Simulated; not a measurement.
## Co3Ag: from a trial structure to a relaxed crystal

All numbers below come from an electronic-structure code, DFT PBE, scalar-relativistic, plane waves, PAW. Cutoff 420 eV, Γ-centred k mesh, Gaussian smearing, collinear spin, first started from parallel moments.

Co3Ag was placed on the BiF3 (D0_3) structure type (Fm-3m, No. 225), with Ag in place of Bi, Co in place of F, at a guessed volume.

```yaml
crystal:
  lattice:
    - [0.00000, 3.04937, 3.04937]
    - [3.04937, 0.00000, 3.04937]
    - [3.04937, 3.04937, 0.00000]
  atoms:
    - { symbol: Co, position: [0.50000, 0.50000, 0.50000] }
    - { symbol: Co, position: [0.25000, 0.25000, 0.25000] }
    - { symbol: Co, position: [0.75000, 0.75000, 0.75000] }
    - { symbol: Ag, position: [0.00000, 0.00000, 0.00000] }
```

Cell and atoms relax at zero pressure; the relaxation can't lower the symmetry of the start. After a coarse first stage the cell is made exact in the group found at 0.06 Å.

The zero of energy is the elements' standard structures at the same level; no fitted shifts are applied.

What does it relax into?

It keeps Fm-3m (No. 225). The result has the BiF3 (D0_3) structure. Conventional cell: a = 5.896 Å. Co on Wyckoff site b (1 atom of the primitive cell) is coordinated by 8 Co at 2.55 Å and 6 Ag at 2.95 Å; Co on Wyckoff site c (2 atoms of the primitive cell) is coordinated by 4 Ag at 2.55 Å, 4 Co at 2.55 Å and 6 Co at 2.95 Å; Ag has 8 Co at 2.55 Å and 6 Co at 2.95 Å.

```cif
data_structure
_symmetry_space_group_name_H-M 'Fm-3m'
_symmetry_Int_Tables_number 225
_cell_length_a 5.8958
_cell_length_b 5.8958
_cell_length_c 5.8958
_cell_angle_alpha 90.000
_cell_angle_beta 90.000
_cell_angle_gamma 90.000
_cell_volume 204.94
loop_
_atom_site_label
_atom_site_type_symbol
_atom_site_symmetry_multiplicity
_atom_site_Wyckoff_symbol
_atom_site_fract_x
_atom_site_fract_y
_atom_site_fract_z
_atom_site_occupancy
Co1 Co 4 b 0.50000 0.00000 0.00000 1
Co2 Co 8 c 0.25000 0.75000 0.75000 1
Ag1 Ag 4 a 0.00000 0.00000 0.00000 1
```

What are its volume, energy, gap and moment?

The volume per atom is 12.81 Å³ and the density is 9.23 g/cm³. The energy over the elements is 0.42 eV/atom. The gap on the 14×14×14 mesh is 0 eV (a metal). The net moment per atom is 1.32 μB. The largest site moment is 1.99 μB.

The final run used a 14×14×14 mesh on its 4-atom cell and 0.10 eV smearing. For metals, differences of a few meV/atom aren't resolved. Symmetry constrained the relaxation, so the result can be a saddle point.

Cost: 3 runs of about 2.3 core-minutes in all, on Arm Neoverse V1 (shared hosts).